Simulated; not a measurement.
# A sheet of HfO$_{2}$ under strain

A free-standing layer, 3 atoms in a cell of 3.243 × 3.243 Å at 120° (1T type), 1.95 Å between its outer nuclei, built from a prototype, its stability not tested in these runs. The program: PBE+D3(BJ), PAW, 420 eV, 9×9×1 mesh. It is strained by x per cent equally along both axes, atoms relaxed; y is the tensile stress along x per length. The small cell can't ripple, as a free sheet would under compression.

```tsv
x (%)	y (N/m)
-4.0	-9.28
-2.0	-4.31
0.0	0.00
2.0	3.70
4.0	6.88
7.0	?
```

Task: Fit y = c1 x + c2 x² to the other rows, give the stiffness, and predict the missing row.

Result: Least squares on the rows shown. y = 2.016 x − 0.07507 x². The stiffness C11 + C12 is 100 c1 = 202 N/m, and the parabola would peak at x = 13 %, far outside the rows, so that is no strength. At x = 7.0 the fit asked for gives 10.43 N/m. The run gave 10.74 N/m, so the fit is 0.31 N/m too low, 1.5 % of the span of the series, against an rms of 0.02 N/m on the fitted rows. The row lies outside the fitted range. With a term in x³ added, a fit to the same known rows predicts 10.80 N/m, so most of the miss is curvature that the known rows already hold.

Spin–orbit coupling is left out, which can shift energies with elements as heavy as these.

Wall time of the runs with 3 atoms in the input, where recorded: PBE+D3(BJ) cell relaxation, 13 s on one thread of Intel Xeon 6975P-C (Granite Rapids); PBE+D3(BJ) relaxation (5 runs), 19 to 31 s each on one thread (processor not recorded). Each time covers all that its run computed. Some hosts were shared, and the program was a development build.
